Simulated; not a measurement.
Method: DFT PBE, scalar-relativistic, plane waves, PAW. Cutoff 420 eV, Γ-centred meshes of about 0.25 Å⁻¹ or finer for metals and 0.3 Å⁻¹ for insulators (2π included), Gaussian smearing. No spin polarisation.

All energies are static (0 K, no zero-point motion).

Two relaxed structures of C₂N₃:

1. Space group P6/mmm (No. 191), hexagonal, a = 7.192 Å, c = 7.855 Å. C is surrounded by 1 N at 1.17 Å and 1 C at 1.37 Å; around N on a site of symmetry 6mm lies 1 N at 1.10 Å; around N on a site of symmetry 3m lies 1 C at 1.17 Å.

2. Space group R32 (No. 155), trigonal, a = 4.224 Å, c = 11.771 Å. Around C lie 3 N at 1.34 Å; around N lie 2 C at 1.34 Å.

Task: Which form is favoured at zero pressure, and by what margin per atom?

Result: Cell 1 is lower, by 112 meV/atom. Cell 1 has space group P6/mmm (No. 191), 35.2 Å³/atom and a gap of 5.24 eV on its mesh; cell 2 has space group R32 (No. 155), 12.1 Å³/atom and no gap. Counting N atoms around C (those within 1.25 times the shortest such distance or 1.15 times the sum of covalent radii, 1.27 where that leaves under three), cell 1 has C 1 and cell 2 has C 3. Cell 1 holds C–C pairs (shortest 1.37 Å) and N–N pairs as short as in free N₂ molecules (shortest 1.10 Å); in cell 2 the shortest C–C distance is 2.44 Å and the shortest N–N distance is 2.32 Å. Even the lower one lies +0.59 eV/atom against the reference forms of the elements (uncorrected), so neither is stable at this level. Both come from trial cells of a structure search, whose lowest cell (C2, 35.1 Å³/atom) lies 30 meV/atom below the lower of the two.

No dispersion correction is applied, so the spacing and binding between layers, chains or molecules are poorly described (P6/mmm, R32), and this can change margins and order among such cells. Kohn–Sham gaps at this level usually fall short of measured ones. In R32 an odd number of electrons in the primitive cell allows no gap without spin; a larger cell or a magnetic state could open one. A magnetic state wasn't ruled out in cells without spin, among them R32. With atoms moved at random, cell 1 (by 30 meV/atom) fell into a lower structure. Cell 2 had no clear such test and can be a saddle point. Some candidate types were left out of the draw beforehand, so a known form may be missing.

Wall-clock times, where recorded: PBE single point (2 runs, 5 atoms), 11 to 19 s each on one thread; PBE cell relaxation (3 runs, 5 to 10 atoms), 37 s to 2.8 min each on 1 to 4 threads; PBE phonon run, 6.8 min on 3 threads. They ran on AMD EPYC (Zen 3). Launch command of the longest: `dft run input.yaml --threads 3 --pin off --max-ram 7680MiB --backend cpu --events-out ev --progress --plain --runs-dir out`. This isn't a like-for-like benchmark. The hosts were shared, and the program was a development build.
